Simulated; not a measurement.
**Formation energy of HgP (zincblende structure)**

Method: r²SCAN, scalar-relativistic; no spin polarisation; PAW, 500 eV, 10×10×10 k-mesh, Gaussian smearing of 0.05 eV; PAW files: the program's generated set soft_2.

This is a trial structure made by placing the elements on a prototype's sites, so it needn't be the stable form.

The structure is cubic, space group F-43m (No. 216). The conventional cell has a = 5.823 Å, b = 5.823 Å, c = 5.823 Å, α = 90.00°, β = 90.00°, γ = 90.00°. Around Hg (site symmetry -43m) lie 4 P at 2.52 Å. P (site symmetry -43m) has 4 Hg at 2.52 Å as nearest neighbours. (Shells end 15 % past the nearest neighbour.)

The elements were computed in their standard states with the same datasets, cutoff and functional. Absolute energies hang on the potentials; compare differences alone.

Energy of the relaxed cell (2 atoms, smearing extrapolated to zero): -14586.120 eV. Elements, in eV/atom: Hg -13827.822, P -759.165.

**Question.** What is the formation energy?

**Answer.** [-14586.120 − (1 × -13827.822 + 1 × -759.165)] / 2 = 0.43 eV/atom, or 42 kJ per mole of atoms.

The value is for 0 K, without zero-point energy. A positive value means that this structure is unstable even against the elements at this level.

With 25 valence electrons in the calculation's cell and no magnetic order, the bands, two electrons each, can't all be full or empty: band theory demands a metal.

No spin–orbit coupling, a notable omission for heavy elements. Spin polarisation wasn't tried.

Run time: the r2SCAN single point behind this (2 atoms in its input) took 28 s of wall time on 2 threads of Arm Neoverse V2, with a peak memory of 0.48 GiB. The command was `dft run input.yaml --threads 2 --pin off --max-ram 2662MiB --backend cpu --events-out ev --progress --plain --runs-dir out`. The host was shared with other jobs. The program was a development build.
